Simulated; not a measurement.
# The perfect zigzag graphene nanoribbon (N = 8, H edges)

Aim: is the zigzag graphene nanoribbon (N = 8, H edges) a metal or a semiconductor?

Program: an electronic-structure code. Level of theory: DFT PBE, plane waves, PAW; relaxation of a wire's period, in the first sound run; inputs show where later runs differ. Results are calculated unless marked as measured.

This is a report of a sequence of runs, with most program output left out.

### Step 1. Set-up

The cell holds 18 atoms: 2 H and 16 C. Cell: a = 24.760 Å, b = 7.000 Å, c = 2.460 Å, α = 90.0°, β = 90.0°, γ = 90.0°. Vacuum lies along a and b. The structure's axis is c.

### Step 2. Relaxing the period

Band widths follow the bond lengths, so the wire is relaxed first. The atoms and the third cell vector are free; the box across stays fixed as vacuum. Moments are seeded so that a magnetic state can form if it lies lower. A Fermi-Dirac smearing is set since the result may be a metal. The pressure printed is a third of the stress's trace over the whole box, vacuum included; only the stress along the axis is relaxed.

The input, input.yaml:

```yaml
crystal:
  lattice:
    - [24.76, 0.0, 0.0]
    - [0.0, 7.0, 0.0]
    - [0.0, 0.0, 2.4595121467]
  atoms:
    - { symbol: H, position: [0.141357027, 0.5, 0.0] }
    - { symbol: C, position: [0.18457189, 0.5, 0.0], spin: 0.5 }
    - { symbol: C, position: [0.299273021, 0.5, 0.0] }
    - { symbol: C, position: [0.356623586, 0.5, 0.0] }
    - { symbol: C, position: [0.471324717, 0.5, 0.0] }
    - { symbol: C, position: [0.528675283, 0.5, 0.0] }
    - { symbol: C, position: [0.643376414, 0.5, 0.0] }
    - { symbol: C, position: [0.700726979, 0.5, 0.0] }
    - { symbol: C, position: [0.81542811, 0.5, 0.0], spin: -0.5 }
    - { symbol: H, position: [0.858642973, 0.5, 0.0] }
    - { symbol: C, position: [0.213247173, 0.5, 0.5] }
    - { symbol: C, position: [0.270597738, 0.5, 0.5] }
    - { symbol: C, position: [0.385298869, 0.5, 0.5] }
    - { symbol: C, position: [0.442649435, 0.5, 0.5] }
    - { symbol: C, position: [0.557350565, 0.5, 0.5] }
    - { symbol: C, position: [0.614701131, 0.5, 0.5] }
    - { symbol: C, position: [0.729402262, 0.5, 0.5] }
    - { symbol: C, position: [0.786752827, 0.5, 0.5] }
magnetization:
  spin_polarized: true
kpoints:
  mp_grid: { grid: [1, 1, 33] }
scf:
  occupations: { method: fermi_dirac, width: 0.05 }
hamiltonian:
  xc: pbe
relax:
  cell: { fix: [a, b, alpha, beta, gamma] }
  max_steps: 60
```

Command:

```sh
$ dft run input.yaml --threads 4 --pin off --max-ram 16384MiB --backend cpu --events-out ev --progress --plain --runs-dir out
```

Wall time 66 s (4 threads of Intel Xeon 6975P-C (Granite Rapids), shared host); peak memory 1.2 GiB; 4.2 min of CPU time.

The steps of the relaxation:

| step | energy less that of the first step (eV) | largest force component (eV/Å) | pressure (GPa) | volume (Å³) |
| --- | --- | --- | --- | --- |
| 1 | 0.0000 | 1.6214 | 0.77 | 426.28 |
| 2 | -0.0494 | 0.7383 | 0.26 | 426.97 |
| 3 | -0.0614 | 0.0295 | 0.10 | 426.94 |
| 4 | -0.0612 | 0.0073 | 0.01 | 427.18 |
| 5 | -0.0613 | 0.0019 | 0.04 | 427.12 |
| 6* | -0.0621 | 0.0019 | 0.04 | 427.12 |

Relaxation steps marked * repeat the geometry before them on a plane-wave basis chosen anew for their cell, so energy and pressure can jump there.

The run keeps the 4 symmetry operations that it works with, so distortions that break them were not tested.

| cell as run | before | after | change |
| --- | --- | --- | --- |
| c (Å) | 2.460 | 2.464 | +0.2 % |

The atoms that moved most (Å, along periodic axes as changes of fractional coordinates times the final cell, across vacuum about the mean position):

| atom | dx | dy | dz | length |
| --- | --- | --- | --- | --- |
| C18 | 0.041 | 0.000 | 0.000 | 0.041 |
| C11 | -0.041 | 0.000 | 0.000 | 0.041 |
| H10 | 0.035 | 0.000 | 0.000 | 0.035 |
| H1 | -0.035 | 0.000 | 0.000 | 0.035 |
| C3 | -0.022 | 0.000 | 0.000 | 0.022 |
| C8 | 0.022 | 0.000 | 0.000 | 0.022 |
| C17 | 0.019 | 0.000 | 0.000 | 0.019 |
| C12 | -0.019 | 0.000 | 0.000 | 0.019 |

Numbers from this step:

```
energy at zero smearing    : -4046.3666 eV
absolute moment            : 0.9200 μB
cell length along the wire : 2.464 Å
```

The cell's length comes to 2.464 Å with an absolute moment of 0.92 μB a cell.

### Step 3. The wire at its relaxed period

This step: DFT PBE, plane waves, PAW; bands of a perfect wire.

At the relaxed period the bands are computed along the axis; those that cross an energy going forward count the channels that a perfect wire would open there.

The input, input.yaml:

```yaml
crystal:
  lattice:
    - [24.76, 0.0, 0.0]
    - [0.0, 7.0, 0.0]
    - [0.0, 0.0, 2.4643296404]
  atoms:
    - { symbol: H, position: [0.139934273, 0.5, 0.0] }
    - { symbol: C, position: [0.184044532, 0.5, 0.0], spin: 0.16 }
    - { symbol: C, position: [0.298378366, 0.5, 0.0] }
    - { symbol: C, position: [0.356140307, 0.5, 0.0] }
    - { symbol: C, position: [0.471179755, 0.5, 0.0] }
    - { symbol: C, position: [0.528820176, 0.5, 0.0] }
    - { symbol: C, position: [0.643859658, 0.5, 0.0] }
    - { symbol: C, position: [0.701621631, 0.5, 0.0] }
    - { symbol: C, position: [0.815955531, 0.5, 0.0], spin: -0.16 }
    - { symbol: H, position: [0.860065821, 0.5, 0.0] }
    - { symbol: C, position: [0.211575656, 0.5, 0.5], spin: -0.07 }
    - { symbol: C, position: [0.269823218, 0.5, 0.5], spin: 0.09 }
    - { symbol: C, position: [0.384814848, 0.5, 0.5] }
    - { symbol: C, position: [0.442476724, 0.5, 0.5] }
    - { symbol: C, position: [0.55752321, 0.5, 0.5] }
    - { symbol: C, position: [0.615185106, 0.5, 0.5] }
    - { symbol: C, position: [0.7301768, 0.5, 0.5], spin: -0.09 }
    - { symbol: C, position: [0.788424389, 0.5, 0.5], spin: 0.07 }
magnetization:
  spin_polarized: true
kpoints:
  mp_grid: { grid: [1, 1, 33] }
  band_path: { path: ["Γ", Z], npoints: 50 }
scf:
  occupations: { method: fermi_dirac, width: 0.05 }
hamiltonian:
  xc: pbe
output:
  dos: { e_range: [-5, 4] }
  write_potential: true
  write_density: true
  volumetric_format: npy
  elf: true
```

It took 35 s on 4 threads; peak memory 1.6 GiB; 2.3 min of CPU time.

Numbers from this step:

```
energy at zero smearing : -4046.3665 eV
band gap                : 0.419 eV
```

The electronic bands at the labelled points (eV, zero at the Fermi level):

| point | up 32 | up 33 | up 34 | up 35 | down 32 | down 33 | down 34 | down 35 |
| --- | --- | --- | --- | --- | --- | --- | --- | --- |
| Γ | -3.14 | -2.65 | 2.15 | 2.81 | -3.14 | -2.65 | 2.15 | 2.81 |
| halfway | -2.22 | -1.35 | 1.44 | 2.36 | -2.22 | -1.35 | 1.44 | 2.36 |
| Z | -2.26 | -0.48 | 0.27 | 1.85 | -2.26 | -0.48 | 0.27 | 1.85 |

Spin density in the ca plane at fractional y = 0.500, with atoms of H and C within 0.2 Å of it.

Ten even steps from '_' (-8.15 × 1e-2 e/Å³) to '@' (8.42 × 1e-2 e/Å³), each cell a mean:
```
==========================
==========================
++++====================++
++++====================++
__..====++++++++++++====..
======++++++++++++++++====
++++++======----======++++
++++++++============++++++
============++++==========
==========++++++++========
==========================
++++====================++
==========================
==========++++++++========
==========================
++++++================++++
==========================
========++++****++++======
++==========----==========
@@%%++++============++++%%
==========================
==========================
==========================
==========================
```
Columns run along c (2.5 Å), rows up along a (24.8 Å). Atoms in or near the plane, at fractional coordinates: H at (0.00, 0.14), C at (0.00, 0.18), C at (0.00, 0.30), C at (0.00, 0.36), C at (0.00, 0.47), C at (0.00, 0.53), C at (0.00, 0.64), C at (0.00, 0.70), C at (0.00, 0.82), H at (0.00, 0.86), C at (0.50, 0.21), C at (0.50, 0.27), C at (0.50, 0.38), C at (0.50, 0.44) and more.

Electrostatic potential energy in the ca plane at fractional y = 0.500, with atoms of H and C within 0.2 Å of it. With pseudopotentials it is smooth inside the atoms' cores, unlike the true potential.

Ten even steps from '_' (-65 eV) to '@' (3 eV), each cell a mean:
```
@@@@@@@@@@@@@@@@@@@@@@@@@@
@@@@@@@@@@@@@@@@@@@@@@@@@@
@@@@@@@@@@@@@@@@@@@@@@@@@@
--==##%%@@@@@@@@@@@@%%##==
__..--****==----==****--..
@@@@@@%%**==::::==**%%@@@@
==++****++::____::++****++
::::++##%%@@@@@@@@%%##++::
____--**##**++++**##**--__
%%%%%%%%**--....--**%%%%%%
****####++::____::++####**
....==**%%%%%%%%%%%%**==..
____--**############**--__
%%%%%%##++::____::++##%%%%
####%%##++::____::++##%%##
__..--**############**--..
__..==**%%%%%%%%%%%%**==..
**######++::____::++######
%%%%%%##++--....--++##%%%%
____--**##********##**--__
==++%%@@@@@@@@@@@@@@@@%%++
@@@@@@@@@@@@@@@@@@@@@@@@@@
@@@@@@@@@@@@@@@@@@@@@@@@@@
@@@@@@@@@@@@@@@@@@@@@@@@@@
```
Columns run along c (2.5 Å; values clipped at the 3rd and 97th percentile), rows up along a (24.8 Å). Atoms in or near the plane, at fractional coordinates: H at (0.00, 0.14), C at (0.00, 0.18), C at (0.00, 0.30), C at (0.00, 0.36), C at (0.00, 0.47), C at (0.00, 0.53), C at (0.00, 0.64), C at (0.00, 0.70), C at (0.00, 0.82), H at (0.00, 0.86), C at (0.50, 0.21), C at (0.50, 0.27), C at (0.50, 0.38), C at (0.50, 0.44) and more.

Valence density in the ca plane at fractional y = 0.500, with atoms of H and C within 0.2 Å of it. It is the smooth field of the valence electrons, not physical close to the nuclei.

Ten even steps from '_' (0.0 e/Å³) to '@' (1.9 e/Å³), each cell a mean:
```
__________________________
__________________________
__________________________
@@##==::..________..::==##
%%%%%%%%####****####%%%%%%
....::--++%%@@@@%%++--::..
++****##%%@@%%%%@@%%##****
@@@@##++--::....::--++##@@
@@@@%%##**++++++++**##%%@@
::::--==**%%@@@@%%**==--::
====++**%%@@@@@@@@%%**++==
@@@@##++==--::::--==++##@@
@@@@%%##++========++##%%@@
----==++##%%@@@@%%##++==--
----==++##@@@@@@@@##++==--
@@@@%%**++==----==++**%%@@
@@@@%%**==--::::--==**%%@@
====++**##@@@@@@@@##**++==
::::--==**%%@@@@%%**==--::
@@@@%%##**++====++**##%%@@
##**--....________....--**
__________________________
__________________________
__________________________
```
Columns run along c (2.5 Å), rows up along a (24.8 Å). Atoms in or near the plane, at fractional coordinates: H at (0.00, 0.14), C at (0.00, 0.18), C at (0.00, 0.30), C at (0.00, 0.36), C at (0.00, 0.47), C at (0.00, 0.53), C at (0.00, 0.64), C at (0.00, 0.70), C at (0.00, 0.82), H at (0.00, 0.86), C at (0.50, 0.21), C at (0.50, 0.27), C at (0.50, 0.38), C at (0.50, 0.44) and more.

The gap is 0.419 eV, with an absolute moment of 0.92 μB a cell.

### Step 4. Levels at the same atoms, k-mesh 1×1×25

This step: DFT LDA, plane waves, PAW; bands of a perfect wire at the PBE geometry.

The atoms stay at the PBE geometry and the functional changes. At fixed atoms LDA and the gradient-corrected functionals usually give like bands; this run checks that. Against the first PBE run of this kind, the mesh along the wire has 25 points against 33.

Edit input.yaml of step 3 so:

```diff
@@ -27,3 +27,3 @@
 kpoints:
-  mp_grid: { grid: [1, 1, 33] }
+  mp_grid: { grid: [1, 1, 25] }
   band_path: { path: ["Γ", Z], npoints: 50 }
@@ -32,8 +32,2 @@
 hamiltonian:
-  xc: pbe
-output:
-  dos: { e_range: [-5, 4] }
-  write_potential: true
-  write_density: true
-  volumetric_format: npy
-  elf: true
+  xc: lda
```

Wall time 32 s (4 threads); peak memory 1.6 GiB.

This step gave:

| Quantity | Value |
| --- | --- |
| energy at zero smearing | -3917.6652 eV |
| absolute moment | 0.6777 μB |
| band gap | 0.235 eV |

The electronic bands at the labelled points (eV, zero at the Fermi level):

| point | up 32 | up 33 | up 34 | up 35 | down 32 | down 33 | down 34 | down 35 |
| --- | --- | --- | --- | --- | --- | --- | --- | --- |
| Γ | -3.08 | -2.62 | 2.13 | 3.08 | -3.08 | -2.62 | 2.13 | 3.08 |
| halfway | -2.19 | -1.33 | 1.45 | 2.38 | -2.19 | -1.33 | 1.45 | 2.38 |
| Z | -2.23 | -0.30 | 0.15 | 1.83 | -2.23 | -0.30 | 0.15 | 1.83 |

The gap is 0.235 eV, against 0.419 eV under PBE at the relaxed period, with an absolute moment of 0.68 μB a cell.

### Step 5. Another level of theory, k-mesh 1×1×25

This step: DFT PBEsol, plane waves, PAW; bands of a perfect wire at the PBE geometry.

Edit input.yaml of step 4 so:

```diff
@@ -32,2 +32,2 @@
 hamiltonian:
-  xc: lda
+  xc: pbesol
```

It took 29 s on 4 threads; peak memory 1.6 GiB.

The electronic bands at the labelled points (eV, zero at the Fermi level):

| point | up 32 | up 33 | up 34 | up 35 | down 32 | down 33 | down 34 | down 35 |
| --- | --- | --- | --- | --- | --- | --- | --- | --- |
| Γ | -3.08 | -2.64 | 2.14 | 2.94 | -3.08 | -2.64 | 2.14 | 2.94 |
| halfway | -2.21 | -1.34 | 1.45 | 2.38 | -2.21 | -1.34 | 1.45 | 2.38 |
| Z | -2.25 | -0.42 | 0.23 | 1.84 | -2.25 | -0.42 | 0.23 | 1.84 |

The gap is 0.366 eV, against 0.419 eV under PBE at the relaxed period, with an absolute moment of 0.84 μB a cell.

### Step 6. Levels at the same atoms, cutoff 500 eV, k-mesh 1×1×25

This step: DFT r2SCAN, plane waves, PAW; bands of a perfect wire at the PBE geometry.

The atoms stay at the PBE geometry and the functional changes. r2SCAN also reads the kinetic-energy density; it often gives larger moments and wider gaps than PBE, at a higher cost. Against the first PBE run of this kind, the cutoff is 500 eV against 420 and the mesh along the wire has 25 points against 33.

Edit input.yaml of step 5 so:

```diff
@@ -32,2 +32,2 @@
 hamiltonian:
-  xc: pbesol
+  xc: r2scan
```

Wall time 74 s (4 threads); peak memory 2.5 GiB; 4.9 min of CPU time.

The gap is 0.859 eV, against 0.419 eV under PBE at the relaxed period, with an absolute moment of 1.71 μB a cell.

### Step 7. Another level of theory, level HSE06, cutoff 420 eV

This step: DFT HSE06, plane waves, PAW; levels of a perfect wire at the PBE geometry.

The atoms stay at the PBE geometry and the functional changes. HSE06 mixes in a quarter of short-range exact exchange, which removes part of the self-interaction that closes gaps; it is dear, so the mesh is thinner and no path is run. Against the first PBE run of this kind, the mesh along the wire has 13 points against 33.

Edit input.yaml of step 6 so:

```diff
@@ -27,4 +27,3 @@
 kpoints:
-  mp_grid: { grid: [1, 1, 25] }
-  band_path: { path: ["Γ", Z], npoints: 50 }
+  mp_grid: { grid: [1, 1, 13] }
 scf:
@@ -32,2 +31,2 @@
 hamiltonian:
-  xc: r2scan
+  xc: hse06
```

Wall time 87 s (4 threads); peak memory 5.1 GiB; 5.5 min of CPU time.

The cell carries a net spin moment of 0.00 μB and an absolute one of 1.57 μB, so the moments cancel.

### Step 8. Levels at the same atoms, k-mesh 1×1×25 (run 2)

This step: DFT PBE, plane waves, PAW; bands of a perfect wire at the PBE geometry.

The same atoms without spin show what the magnetic order does to the bands. Against the first PBE run of this kind, the mesh along the wire has 25 points against 33.

The input, input.yaml:

```yaml
crystal:
  lattice:
    - [24.76, 0.0, 0.0]
    - [0.0, 7.0, 0.0]
    - [0.0, 0.0, 2.4643296404]
  atoms:
    - { symbol: H, position: [0.139934273, 0.5, 0.0] }
    - { symbol: C, position: [0.184044532, 0.5, 0.0] }
    - { symbol: C, position: [0.298378366, 0.5, 0.0] }
    - { symbol: C, position: [0.356140307, 0.5, 0.0] }
    - { symbol: C, position: [0.471179755, 0.5, 0.0] }
    - { symbol: C, position: [0.528820176, 0.5, 0.0] }
    - { symbol: C, position: [0.643859658, 0.5, 0.0] }
    - { symbol: C, position: [0.701621631, 0.5, 0.0] }
    - { symbol: C, position: [0.815955531, 0.5, 0.0] }
    - { symbol: H, position: [0.860065821, 0.5, 0.0] }
    - { symbol: C, position: [0.211575656, 0.5, 0.5] }
    - { symbol: C, position: [0.269823218, 0.5, 0.5] }
    - { symbol: C, position: [0.384814848, 0.5, 0.5] }
    - { symbol: C, position: [0.442476724, 0.5, 0.5] }
    - { symbol: C, position: [0.55752321, 0.5, 0.5] }
    - { symbol: C, position: [0.615185106, 0.5, 0.5] }
    - { symbol: C, position: [0.7301768, 0.5, 0.5] }
    - { symbol: C, position: [0.788424389, 0.5, 0.5] }
kpoints:
  mp_grid: { grid: [1, 1, 25] }
  band_path: { path: ["Γ", Z], npoints: 50 }
scf:
  occupations: { method: fermi_dirac, width: 0.05 }
hamiltonian:
  xc: pbe
```

The job ended after 8.2 s (4 threads; peak memory 1.1 GiB).

Electronic bands along the path, in eV, zero at the Fermi level:

| point | band 30 | band 31 | band 32 | band 33 | band 34 | band 35 | band 36 | band 37 |
| --- | --- | --- | --- | --- | --- | --- | --- | --- |
| Γ | -3.43 | -3.14 | -3.12 | -2.64 | 2.17 | 2.89 | 3.07 | 3.13 |
| halfway | -4.00 | -3.13 | -2.19 | -1.35 | 1.45 | 2.38 | 3.47 | 4.24 |
| Z | -2.32 | -2.29 | -2.24 | -0.04 | -0.04 | 1.86 | 1.93 | 2.15 |

Bands cross the Fermi level, where there was a gap of 0.419 eV under PBE at the relaxed period.

[end of part 1 of 2]

[Logs are printed without paths, hosts, clocks, repeated set-up lines and the standing remarks that a program may print on its own settings, such as how far it seeks lower states.]

[Hosts, paths, dates, database ids (printed as entryN), source tags and the programs' standing remarks are cut or masked in the printed files.]
